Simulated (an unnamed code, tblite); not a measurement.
## A script for SrZn$_{2}$Sb$_{2}$ (GFN1-xTB)

These are simulated results from tblite 0.8.0, not measurements. The cell was built from a prototype and was relaxed with r2SCAN in plane waves (unnamed code). It may be hypothetical. All runs are without spin polarisation.

Space group P-3m1 (No. 164), trigonal; a = 4.518 Å, c = 7.706 Å in the conventional setting, 27.25 Å³ an atom. Sr has 6 Sb at 3.35 Å; Zn has 4 Sb at 2.71–2.79 Å; Sb has 4 Zn at 2.71–2.79 Å and 3 Sr at 3.35 Å.

tblite solves periodic systems at the zone centre alone, so the script builds a cluster of 3×3×2 conventional cells (90 atoms), which folds in a coarse mesh of k points.

Input script:

```python
import json
from ase import Atoms
from ase.build import make_supercell
from ase.units import Bohr, GPa, Hartree
from tblite.interface import Calculator

atoms = Atoms(['Sr', 'Zn', 'Zn', 'Sb', 'Sb'],
              cell=[[4.51810424, 0.0, 0.0], [-2.25905212, 3.91279305, 0.0], [0.0, 0.0, 7.70632009]],
              scaled_positions=[[0.0, 0.0, 0.0], [0.333333333, 0.666666667, 0.633599751], [0.666666667, 0.333333333, 0.366400249], [0.333333333, 0.666666667, 0.272025744], [0.666666667, 0.333333333, 0.727974256]],
              pbc=True)
cluster = make_supercell(atoms, [[3, 0, 0], [0, 3, 0], [0, 0, 2]])
calc = Calculator('GFN1-xTB', cluster.numbers, cluster.positions / Bohr, lattice=cluster.cell[:] / Bohr, periodic=cluster.pbc)
calc.set('temperature', 0.02 / Hartree)
calc.set('max-iter', 150)
res = calc.singlepoint()
levels = res.get('orbital-energies') * Hartree
nv = round(res.get('orbital-occupations').sum() / 2)
cells = len(cluster) // len(atoms)
out = {'energy_per_cell': res.get('energy') * Hartree / cells, 'homo': levels[nv - 1], 'lumo': levels[nv],
       'stress': (-res.get('virial') * Hartree / cluster.get_volume() / GPa).tolist(), 'charges': res.get('charges')[:len(atoms)].tolist(), 'electrons': 2 * nv / cells}
json.dump(out, open('results.json', 'w'))
for key, value in out.items():
    print(key, value)
```

Command: `python run.py`.

Output:

```
------------------------------------------------------------
  cycle        total energy    energy error   density error
------------------------------------------------------------
      1     -130.8267883744  -1.3033229E+02   6.7801044E-01
      2      4065.832409109   4.1966592E+03   1.4797014E+00
      3      31352.17563105   2.7286343E+04   3.9738671E+00
      4      22417.11491448  -8.9350607E+03   3.3103479E+00
      5      3094.556980502  -1.9322558E+04   1.2778361E+00
      6     -124.3287870603  -3.2188858E+03   2.8421086E-01
      7      352.9985180609   4.7732731E+02   5.1044773E-01
      8      176.2351228476  -1.7676340E+02   4.4292187E-01
      9      179.7106927767   3.4755699E+00   4.4418183E-01
     10      243.8226700285   6.4111977E+01   4.4120974E-01
     11      155.8614612548  -8.7961209E+01   3.8262310E-01
     12      155.2030661417  -6.5839511E-01   3.7835111E-01
     13      181.2320728446   2.6029007E+01   3.8980215E-01
     14      178.7215521902  -2.5105207E+00   3.8571625E-01
     15      59.72347117672  -1.1899808E+02   3.0366370E-01
     16     -93.74045179072  -1.5346392E+02   1.3902155E-01
     17     -132.9893083259  -3.9248857E+01   1.3934110E-02
     18     -132.9181107243   7.1197602E-02   1.3420934E-02
     19     -132.8894287493   2.8681975E-02   1.4337357E-02
     20     -132.2864525642   6.0297619E-01   1.9326869E-02
     21     -132.1455269023   1.4092566E-01   2.0643791E-02
     22     -132.4248027133  -2.7927581E-01   1.6974696E-02
     23     -132.6477154852  -2.2291277E-01   1.3469426E-02
     24     -132.9739337557  -3.2621827E-01   4.9383560E-03
     25     -133.0198918983  -4.5958143E-02   1.3056554E-03
     26     -133.0194068345   4.8506386E-04   1.3472526E-03
     27     -133.0160644577   3.3423768E-03   1.8369981E-03
     28     -133.0209617416  -4.8972839E-03   1.0105533E-03
     29     -133.0223685664  -1.4068248E-03   5.8078308E-04
     30     -133.0228130902  -4.4452377E-04   3.3922789E-04
     31     -133.0230152622  -2.0217198E-04   1.2439940E-04
     32     -133.0230413242  -2.6062040E-05   5.0702716E-05
     33     -133.0230270670   1.4257250E-05   9.6127277E-05
     34     -133.0230212087   5.8582834E-06   1.0886250E-04
     35     -133.0230385006  -1.7291913E-05   5.7814425E-05
     36     -133.0230447104  -6.2097588E-06   1.8786346E-05
     37     -133.0230451299  -4.1952666E-07   1.2663916E-05
------------------------------------------------------------

energy_per_cell -201.09674617589837
homo 5.690859197640168
lumo 6.251906590743758
stress [[4.190555333783984, -0.0009485421196450075, 0.00032416699875552487], [-0.0009485421196450307, 4.189454460169617, 0.000620483755535297], [0.00032416699875543347, 0.0006204837555352732, -1.1928823304256024]]
charges [0.5790640711646228, -0.25821595897205174, -0.26025205138947427, -0.0332919517648913, -0.03229176661140162]
electrons 16.0
```

The cycle table is in hartree for the whole cluster, and the lines after it are in eV (the energy for one cell). The printed stress is in GPa and positive in compression, and the pressure is its mean diagonal.

GFN1-xTB gives a gap of 0.56 eV. On the same cell, plane-wave PBE (unnamed code, 6×6×4 k points and the special points) gives no gap (an overlap of 0.35 eV at the points read) and r2SCAN no gap (an overlap of 0.03 eV at the points read); on shared hosts these took about 11 and 22 core-seconds on the 5-atom cell. Spin-orbit coupling, left out in all these runs, can cut or reorder the gap by tenths of an eV, up to about 1 eV with Pb or Bi. It shows a gap where PBE has none, though the cluster may miss the k points where PBE's bands overlap. xTB was fitted to molecules, so gaps, charges and pressures of solids can be far off, and the gap also depends on the size of the cluster.

The same script was run on cells scaled at fixed shape and fractional coordinates:

```json
{"volume (Å³/atom)": "23.98", "energy (meV/atom)": "126.2", "pressure (GPa, positive in compression)": "10.97", "gap (eV)": "0.16"}
{"volume (Å³/atom)": "25.61", "energy (meV/atom)": "41.4", "pressure (GPa, positive in compression)": "5.94", "gap (eV)": "0.58"}
{"volume (Å³/atom)": "27.25", "energy (meV/atom)": "0.0", "pressure (GPa, positive in compression)": "2.40", "gap (eV)": "0.56"}
{"volume (Å³/atom)": "28.88", "energy (meV/atom)": "-10.8", "pressure (GPa, positive in compression)": "-0.14", "gap (eV)": "0.55"}
{"volume (Å³/atom)": "30.52", "energy (meV/atom)": "0.7", "pressure (GPa, positive in compression)": "-2.01", "gap (eV)": "0.53"}
```

A Birch-Murnaghan fit puts the minimum at 28.76 Å³/atom, 5.6 % above the given cell, with a bulk modulus of 38.6 GPa at fixed shape.

xTB was fitted mostly to molecules, and a small cluster samples few k points, so gaps, pressures and kinks along a curve can be far from a solid's.

No spin-orbit coupling is included; it can move band edges with weight on the heavy atoms by tenths of an eV.
